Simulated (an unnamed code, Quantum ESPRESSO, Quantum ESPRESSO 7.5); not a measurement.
**honeycomb MgO, 1 layer: biaxial strain by an ASE script**

How do the band edges of honeycomb MgO, 1 layer move against the vacuum when the sheet is stretched?

Calculated with Quantum ESPRESSO 7.5; plane-wave DFT, PBE, GBRV ultrasoft pseudopotentials (geometry by the unnamed code with PAW datasets; geometry under PBE).

## (1) Starting point

The cell holds 2 atoms: 1 O and 1 Mg. Cell: a = 3.300 Å, b = 3.300 Å, c = 15.000 Å, α = 90.0°, β = 90.0°, γ = 120.0°. It derives from MgO. Vacuum lies along c.

This sheet is a model structure: its symmetry is held, and its stability is not tested here.

## (2) Relaxation with the unnamed code

A relaxation in the unnamed code fixes the structure of this slab for the runs on it.

Input file input.yaml:

```yaml
crystal:
  lattice:
    - [3.3, 0.0, 0.0]
    - [-1.65, 2.8578838325, 0.0]
    - [0.0, 0.0, 15.0]
  atoms:
    - { symbol: O, position: [0.6666666667, 0.3333333333, 0.5] }
    - { symbol: Mg, position: [0.3333333333, 0.6666666667, 0.5] }
kpoints:
  mp_grid: { grid: [12, 12, 1] }
hamiltonian:
  xc: pbe
scf:
  occupations: { method: fermi_dirac, width: 0.05 }
  convergence: { dr2_threshold: 1.0e-08 }
efield:
  axis: 3
  dipole_correction: true
  ramp_position: 0.97
  ramp_width: 0.04
relax:
  f_tol: 0.01
  cell: { fix: [c, alpha, beta] }
output:
  write_potential: true
  write_density: true
  volumetric_format: npy
```

On the command line:

```bash
> dft run input.yaml --threads 2 --pin off --max-ram 4096MiB --backend cpu --events-out ev --progress --plain --runs-dir out
```

Numbers of over 12 decimals in the logs are rounded to 6 here.

Output:

```text
Warning: relax.cell: scf.convergence.dr2_threshold = 1e-8 eV is looser than the 2e-10 eV advised for a relaxation that steers and ends on the stress (1e-10 eV for each atom of the cell: 2). What an SCF threshold leaves in a stress goes as its square root, and in the free energy as the threshold itself, and one threshold admits the most on a small cell: [figures from the program's tests cut] Set scf.convergence.dr2_threshold to 2e-10 eV or tighter. The threshold is an SCF's pass mark: one that does not reach it within its budget of iterations ends unconverged, or closes short of it on a stop that the run arms, and scf.convergence.dr2_threshold's page says what that costs each kind of run
Engine: dft, aarch64-unknown-linux-gnu
Pseudopotentials: kind: paw
Pseudopotential: O, paw, valence charge 6, recommended cutoff 420 eV (normal), O.paw
Pseudopotential: Mg, paw, valence charge 10, recommended cutoff 420 eV (normal), Mg.paw
Functional definition: PBE
  parameter kappa = 0.804
  parameter beta = 0.066725
  exchange = pbe_x(kappa = kappa, mu = beta*pi^2/3)
  correlation = pbe_c(beta = beta)
Crystal: 2 atoms, lattice volume = 141.465 Å³
Basis set: ecut = 420 eV, 2823 PW (Γ), exchange–correlation on 48×48×216 points (8 copies of the dense FFT grid, shifted against one another)
Bands: 12, of which v1, the nominal top of the filled ones, is band 8 counted from 1 (7 counted from 0)
Symmetry: 6 space group operations
k-points: 19 of 144 (time reversal used)
Non-local potential: O, projectors of the file, l = 0: 2, l = 1: 2, l = 2: 1
Non-local potential: Mg, projectors of the file, l = 0: 3, l = 1: 2, l = 2: 1
PAW form: soft (Blöchl's): semilocal exchange-correlation on the pseudo side does not see the compensation charge
PAW one-centre angular grid: O, 110 points (default); XC on 64 Gauss nodes
PAW one-centre angular grid: Mg, 110 points (default); XC on 64 Gauss nodes
Initial density: superposition of atomic densities (neutral atoms: chi_scale 0, normalization atom), corrected by the library's trained network
Initial wavefunctions: pseudopotential atomic-orbital guess
Functional: x = pbe(κ = 0.804, μ = 0.219515), c = pbe(β = 0.066725)
SCF iter   1: F=—  HF=-2493.226297 eV  |F-HF|=—  |Δ(HF+E_count)|=         —  Δρ=1.06e-3  dr2=2.89e-3  ethr=1.77e-3  p=0.000 e·Å  D=2.99e-5 V/Å  ΔV_dip=-0.00 eV  dr2_dipole=6.67e-10  V_vac-E_F(+/−)=3.44/3.45 eV  ⟨swp⟩=5.8  Hψ=1371  notcnv=0
efield: sawtooth ramp at fractional position 0.9700 (set: `efield.ramp_position`, or a place that a band, a saddle search or an elastic batch's reference lends), width 0.0400; the density the first Hamiltonian is built on has a dipole p = 0.000 e·Å; the dipole correction subtracts the counter field D = 2.99e-5 V/Å, which shifts the + side's vacuum level by -0.00 eV against the − side's; the planar-averaged density in the ramp window peaks in size at 1.3e-5 e/Å³
preconditioner: auto → none  [insulator: Δε(μ)=3.390 eV  Ē_g=11.830 eV  σ=0.050 eV  W_gap=1.00  n_scr=8 (ndim 8)  ℏωp=8.8 eV  f_vac=0.743  D(μ)=0.00/eV (n_scr^D=0)  ε∞_Penn≈1.6]
SCF iter   2: F=—  HF=-2493.226547 eV  |F-HF|=—  |Δ(HF+E_count)|=   2.50e-4  Δρ=7.48e-4  dr2=7.99e-4  ethr=1.80e-5  p=0.000 e·Å  D=9.23e-6 V/Å  ΔV_dip=-0.00 eV  dr2_dipole=4.08e-12  V_vac-E_F(+/−)=3.63/3.63 eV  ⟨swp⟩=2.1  Hψ=570  notcnv=0
SCF iter   3: F=—  HF=-2493.227180 eV  |F-HF|=—  |Δ(HF+E_count)|=   6.33e-4  Δρ=5.29e-4  dr2=4.09e-4  ethr=5.00e-6  p=0.000 e·Å  D=7.33e-6 V/Å  ΔV_dip=-0.00 eV  dr2_dipole=2.22e-11  V_vac-E_F(+/−)=3.69/3.69 eV  ⟨swp⟩=2.1  Hψ=381  notcnv=0
SCF iter   4: F=—  HF=-2493.227569 eV  |F-HF|=—  |Δ(HF+E_count)|=   3.89e-4  Δρ=5.55e-5  dr2=4.50e-6  ethr=2.55e-6  p=0.000 e·Å  D=3.70e-6 V/Å  ΔV_dip=-0.00 eV  dr2_dipole=5.13e-12  V_vac-E_F(+/−)=3.77/3.77 eV  ⟨swp⟩=2.4  Hψ=369  notcnv=0
SCF iter   5: F=—  HF=-2493.227630 eV  |F-HF|=—  |Δ(HF+E_count)|=   6.13e-5  Δρ=1.65e-5  dr2=4.89e-7  ethr=2.81e-8  p=0.000 e·Å  D=1.55e-6 V/Å  ΔV_dip=-0.00 eV  dr2_dipole=9.88e-13  V_vac-E_F(+/−)=3.78/3.78 eV  ⟨swp⟩=2.0  Hψ=426  notcnv=0
SCF iter   6: F=—  HF=-2493.227632 eV  |F-HF|=—  |Δ(HF+E_count)|=   2.39e-6  Δρ=4.77e-6  dr2=1.71e-8  ethr=3.06e-9  p=0.000 e·Å  D=3.08e-6 V/Å  ΔV_dip=-0.00 eV  dr2_dipole=2.32e-12  V_vac-E_F(+/−)=3.78/3.78 eV  ⟨swp⟩=2.0  Hψ=373  notcnv=0
SCF iter   7: F=-2493.227632 eV  HF=-2493.227632 eV  |F-HF|=8.20e-10  |Δ(HF+E_count)|=   1.34e-8  Δρ=1.24e-6  dr2=9.14e-10  ethr=6.25e-11  p=0.000 e·Å  D=8.33e-7 V/Å  ΔV_dip=-0.00 eV  dr2_dipole=4.70e-12  V_vac-E_F(+/−)=3.78/3.78 eV  ⟨swp⟩=7.5  Hψ=1177  notcnv=0
SCF 1 converged in 7 iterations: F = -2493.227632 eV  dr2 = 9.14e-10
  greatest PAW one-centre occupation: 1.000 electrons in one spin orbital (limit 2), on the Mg atom at site 1 (counted from 0), in its partial waves of l = 1
relax step   1: F+E_penalty+E_count = -2493.22763228 eV  Δ(F+E_penalty+E_count) = +0.000e0 eV  max|allowed force component| = 5.852e-6 eV/Å  Δτ_max = 0.0000 Å  P = +0.026 GPa  Ω = 141.465 Å³  fix = [c, alpha, beta]  reactions: c +0.000 GPa  (7 SCF iters, accepted)
Initial density: handed on by an earlier stage of this run
Initial wavefunctions: pseudopotential atomic-orbital guess (no wavefunctions were taken with the density)
iter 1 solved again at ethr=8.23e-8 eV; its pass at ethr=3.10e-3 eV (dr2=1.32e-5 eV) is discarded
SCF iter   1: F=—  HF=-2493.227599 eV  |F-HF|=—  |Δ(HF+E_count)|=         —  Δρ=3.35e-6  dr2=3.62e-9  ethr=8.23e-8  p=0.000 e·Å  D=8.33e-7 V/Å  ΔV_dip=-0.00 eV  dr2_dipole=4.66e-12  V_vac-E_F(+/−)=3.78/3.78 eV  ⟨swp⟩=3.3  Hψ=2061  notcnv=0
efield: sawtooth ramp at fractional position 0.9700 (set: `efield.ramp_position`, or a place that a band, a saddle search or an elastic batch's reference lends), width 0.0400; the density the first Hamiltonian is built on has a dipole p = 0.000 e·Å; the dipole correction subtracts the counter field D = 8.33e-7 V/Å, which shifts the + side's vacuum level by -0.00 eV against the − side's; the planar-averaged density in the ramp window peaks in size at 3.6e-6 e/Å³
eigensolver tolerance schedule: the retry pair's looser diagonalisation over-reported the residual by 3635.30 of it (diagonalisation noise at 0.11 of the residual, at the tolerance the schedule requests for it); recorded, not acted on — ethr = c·dr2/N_el stays at c = 1.0e-1
preconditioner: auto → none  [insulator: Δε(μ)=3.379 eV  Ē_g=11.866 eV  σ=0.050 eV  W_gap=1.00  n_scr=8 (ndim 8)  ℏωp=8.8 eV  f_vac=0.746  D(μ)=0.00/eV (n_scr^D=0)  ε∞_Penn≈1.6]
SCF iter   2: F=—  HF=-2493.227632 eV  |F-HF|=—  |Δ(HF+E_count)|=   3.30e-5  Δρ=1.44e-6  dr2=7.00e-10  ethr=2.26e-11  p=0.000 e·Å  D=2.56e-6 V/Å  ΔV_dip=-0.00 eV  dr2_dipole=4.85e-13  V_vac-E_F(+/−)=3.78/3.78 eV  ⟨swp⟩=11.4  Hψ=1763  notcnv=0
SCF iter   3: F=-2493.227632 eV  HF=-2493.227632 eV  |F-HF|=3.50e-10  |Δ(HF+E_count)|=  3.36e-10  Δρ=8.62e-7  dr2=2.44e-10  ethr=4.37e-12  p=0.000 e·Å  D=2.14e-6 V/Å  ΔV_dip=-0.00 eV  dr2_dipole=1.45e-16  V_vac-E_F(+/−)=3.78/3.78 eV  ⟨swp⟩=4.3  Hψ=1109  notcnv=0
SCF 2 converged in 3 iterations: F = -2493.227632 eV  dr2 = 2.44e-10
relax step   2: F+E_penalty+E_count = -2493.22763228 eV  Δ(F+E_penalty+E_count) = -5.225e-10 eV  max|allowed force component| = 1.257e-6 eV/Å  Δτ_max = 0.0000 Å  P = +0.026 GPa  Ω = 141.465 Å³  fix = [c, alpha, beta]  reactions: c +0.000 GPa  stress off target by 3.88e-2 GPa on what of the cell is left free  SCF on the basis re-selected at this cell (its energy is not comparable with the rows above)  (3 SCF iters)
basis re-selected at this cell: Δ(F+E_penalty+E_count) = -5.225e-10 eV, ΔP = -0.000 GPa vs the last step (what re-selecting the basis moved, of the pressure what is left beyond the Pulay correction that the steps carried, after the strain that the cell walked since its last selection, with what the two solves' SCF thresholds leave and, on support functions, any second-order correction that the steps lacked; it is no  [...]
WARN: The output density's exchange-correlation potential varies sharply where the density is thin. Do not read a vacuum level from v_tot or v_xc, or from such a field of the output density. On a cell that repeats whose density bears no net charge and no dipole along the vacuum's axis use v_es (v_loc + v_h of the components); under efield.dipole_correction with no amplitude use v_es + v_field, which holds any externa [...]
SCF converged after 3 iterations
Free energy (F): -2493.227632 eV
Harris-Foulkes:  -2493.227632 eV  (|F-HF|=3.50e-10)
Internal energy: -2493.227632 eV  (E = F + TS)
E sigma→0 (E₀):  -2493.227632 eV
Fermi energy:    -2.030813 eV
Dipole field:    D = 0.000002 V/Å  (p = 0.000002 e·Å, saw-weighted, corrected)
Work function:   Φ+ = 3.7829 eV   Φ− = 3.7829 eV
Levels:          The Fermi level and band energies are counted from a zero that moves with the ramp; work functions are not
--- Per-component energies (eV) ---
  E_band       = -472.913628
  E_kinetic    = 252.336095
  E_local      = -6828.694692  (includes V_loc(G=0)·N_el)
  E_nonlocal   = 143.170791
  E_hartree    = 3077.477252
  E_xc         = -103.625557
  E_vxc        = -132.563609  (∫ρ·V_xc dr)
  E_paw        = -449.808401  (= ΣΔE_a)
  E_vpaw       = -62.118421  (= ΣTr[D̂ρ^β])
  E_aug_tail   = 0.002461  (compensation charges beyond the density's cutoff)
  E_efield     = 0.000000  (sawtooth field / dipole correction)
  E_vefield    = -0.000005  (∫n·V_field dr)
  E_ewald      = 1415.914418
  E_smearing   = -0.000000  (= −TS)
  E_closure    = -0.000000  (closes the sum)
  Σ components = -2493.227632   (vs F -2493.227632, Δ=0.00e0)
--- Forces (eV/Å), atoms counted from 1 ---
  atom   1  O      0.00000000     0.00000000     0.00000125
  atom   2  Mg     0.00000000    -0.00000000    -0.00000126
  max |Σ_I F_I| component: 4.94e-9 eV/Å
--- Stress (GPa, compression-positive) ---
        0.038765       0.000000       0.000000
        0.000000       0.038765      -0.000000
        0.000000      -0.000000       0.000029
  P = ⅓ Tr σ = 0.0259 GPa (0.259 kbar)
--- Band table (eV; the first three rows and the last of 19) ---
  k-point 0: bands = [... 4 lower, -19.1207, -4.7309, -4.1092, -4.1092, -0.4064, 1.2814, 1.8245, 3.4455]
  k-point 1: bands = [... 4 lower, -19.0926, -4.6808, -4.2993, -4.1248, -0.1939, 1.3795, 1.9634, 3.5410]
  k-point 2: bands = [... 4 lower, -19.0150, -4.7477, -4.5401, -4.1671, 0.3511, 1.6683, 2.3721, 3.8272]
  k-point 18: bands = [... 4 lower, -18.6298, -5.4451, -5.3703, -3.7854, 4.8714, 5.2137, 5.3703, 5.6660]
--- Relaxed structure (1 steps of the walk, 1 accepted, 1 SCFs on fresh bases) ---
  F+E_penalty+E_count = -2493.22763228 eV   max|allowed force component| = 1.257e-6 eV/Å   (the final SCF, on the basis selected at the relaxed cell)
  cell:  # Å, volume = 141.4652 Å³
    - [3.300000, 0.0, 0.0]
    - [-1.650000, 2.857884, 0.0]
    - [0.0, 0.0, 15.0]
  atoms:
    - { symbol: O, position: [0.666667, 0.333333, 0.5] }
    - { symbol: Mg, position: [0.333333, 0.666667, 0.5] }
```

Run time: 2.7 s. Hardware: 2 threads of Arm Neoverse V2, shared host; peak memory 0.36 GiB.

Little changed from the start: no atom moved by 0.005 Å and no cell edge by 0.1 %.

Numbers from this step:

```
free energy                                                      : -2493.2276 eV
Fermi energy                                                     : -2.031 eV
gap by band count                                                : 3.379 eV
symmetry operations                                              : 6
dipole along the normal                                          : 1.69e-6 e·Å
vacuum level at the upper face over a Fermi level inside the gap : 3.783 eV
vacuum level at the lower face over a Fermi level inside the gap : 3.783 eV
```

(Continued in part 2 of 2.)

[Logs are printed without paths, hosts, clocks, repeated set-up lines and the standing remarks that a program may print on its own settings, such as how far it seeks lower states.]

[Hosts, paths, dates, database ids (printed as entryN), source tags and the programs' standing remarks are cut or masked in the printed files.]

[Maps of the electrostatic potential energy from the unnamed code leave out the sawtooth potential of an applied field or a dipole correction, so their vacuum need not be flat; planar profiles and work functions include it.]
